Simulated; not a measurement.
Computed with DFT PBE, scalar-relativistic, plane waves, PAW. Cutoff 420 eV, Γ-centred meshes of about 0.25 Å⁻¹ or finer for metals and 0.3 Å⁻¹ for insulators (2π included), Gaussian smearing. No spin polarisation.

Temperature and zero-point effects are left out.

Compare these two cells of Zr5N2, each relaxed at this level.

A.

```
CELL_PARAMETERS angstrom
3.23572 0.00000 0.00000
-1.61786 2.80222 0.00000
0.00000 0.00000 13.21496
ATOMIC_POSITIONS crystal
Zr 0.00000 0.00000 0.00000
Zr 0.66667 0.33333 0.80033
Zr 0.33333 0.66667 0.19967
Zr 0.33333 0.66667 0.59720
Zr 0.66667 0.33333 0.40280
N 0.33333 0.66667 0.90076
N 0.66667 0.33333 0.09924
```

B.

```
CELL_PARAMETERS angstrom
3.27349 0.00000 0.00000
-1.63674 2.83492 0.00000
0.00000 0.00000 13.20666
ATOMIC_POSITIONS crystal
Zr 0.66667 0.33333 0.79666
Zr 0.33333 0.66667 0.60540
Zr 0.33333 0.66667 0.20334
Zr 0.66667 0.33333 0.39460
Zr 0.00000 0.00000 0.00000
N 0.00000 0.00000 0.69781
N 0.00000 0.00000 0.30219
```

Task: Which would you expect to be lower, and how large is the difference?

Result: B is lower, by 26 meV/atom. A has space group P-3m1 (No. 164), 17.1 Å³/atom and no gap on its mesh; B has space group P-3m1 (No. 164), 17.5 Å³/atom and no gap. In A, Zr on a site of symmetry -3m is surrounded by 6 N at 2.28 Å and 12 Zr at 3.23–3.24 Å; around Zr on a site of symmetry 3m lie 3 N at 2.29 Å and 12 Zr at 3.23–3.27 Å; N has 6 Zr at 2.28–2.29 Å; 1 more site not described. In B, around Zr on a site of symmetry 3m lie 3 N at 2.30 Å and 12 Zr at 3.15–3.28 Å; around Zr on a second site of symmetry 3m lie 3 N at 2.25 Å and 12 Zr at 3.15–3.36 Å; N has 6 Zr at 2.25–2.30 Å; 1 more site not described. Both come from trial cells of a structure search.

The k mesh leaves some 4 meV/atom of noise in the energy of each metallic cell. Trial moments fell under 0.15 μB along the way in P-3m1; another start might hold them. With atoms moved at random, B came back. A had no clear such test and can be a saddle point.

Wall times with 7 atoms in the input, where recorded: PBE single point (2 runs), 9.1 to 11 s each; PBE cell relaxation (2 runs), 76 to 88 s each. They ran on one thread of Intel Xeon 6975P-C (Granite Rapids). Launch command: `dft run input.yaml --threads 1 --pin off --max-ram 2560MiB --backend cpu --events-out ev --progress --plain --runs-dir out`. The times give a sense of scale, and aren't a controlled comparison. The hosts were shared with other jobs. The program was a development build.
